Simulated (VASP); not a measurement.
Write the native input for VASP 6.6.1 that does the following.

```yaml
Task: single point
Functional: r2SCAN
Potentials_or_basis: VASP PAW PBE potentials, release 64 (Zr_sv, O)
Cutoff: 520 eV
k_mesh: 8 × 8 × 8
Occupations: gaussian, width 0.01 eV
Spin: no spin polarisation
Dipole_correction: no
Further_INCAR_settings: ALGO = Normal; EDIFF = 1e-07; NBANDS = 19
```

The system is ZrO2.

```
Zr O
1.0
     0.00000    2.58517    2.53058
     2.58517    0.00000    2.53058
     2.58517    2.58517    0.00000
Zr O
1 2
Direct
  0.00000 0.00000 0.00000
  0.25000 0.25000 0.25000
  0.75000 0.75000 0.75000
```

The cell was built by a generator and needn't be a form met in nature.

The cell isn't the ideal one: epitaxial_xy strain +1.6%.

These files were run (other wordings do the same):

POSCAR

```
ZrO2
1.0
    0.0000000000      2.5851745328      2.5305760224
    2.5851745328      0.0000000000      2.5305760224
    2.5851745328      2.5851745328      0.0000000000
Zr O
1 2
Direct
    0.0000000000      0.0000000000      0.0000000000
    0.2500000000      0.2500000000      0.2500000000
    0.7500000000      0.7500000000      0.7500000000
```

INCAR.step1

```
SYSTEM = ZrO2
  PREC = Accurate
  ENCUT = 520
  ISMEAR = 0
  SIGMA = 0.01
  LREAL = .False.
  LASPH = .True.
  NELM = 80
  NBANDS = 19
  GGA = PE
  ALGO = Normal
  EDIFF = 1E-4
  LWAVE = .True.
  LCHARG = .False.
```

INCAR.step2

```
SYSTEM = ZrO2
  PREC = Accurate
  ENCUT = 520
  EDIFF = 1E-7
  ISMEAR = 0
  SIGMA = 0.01
  LREAL = .False.
  LASPH = .True.
  NELM = 80
  ALGO = Normal
  ISIF = 2
  LWAVE = .False.
  LCHARG = .False.
  METAGGA = R2SCAN
  LMIXTAU = .True.
  NBANDS = 19
  ISTART = 1
```

KPOINTS

```
regular mesh
0
Gamma
  8 8 8
  0 0 0
```

Potentials or basis: VASP PAW PBE potentials, release 64 (Zr_sv, O).

Run with:

```bash
$ cat potpaw_PBE.64/Zr_sv/POTCAR potpaw_PBE.64/O/POTCAR > POTCAR
$ cp INCAR.step1 INCAR
$ mpirun -np 1 vasp_std > vasp.out
$ cp INCAR.step2 INCAR
$ mpirun -np 1 vasp_std > vasp.out
```

It gave:

* Pressure: -6.0 GPa
* Band gap on the k mesh: 3.54 eV, indirect (least direct gap 4.03 eV)

Caveat: the PAW data sets were made with another functional, which shifts forces and pressure a little.

Wall time 94 s on 1 thread of AMD EPYC 9R45 96-Core Processor (Zen 5), on a shared host, peak memory 0.16 GiB.
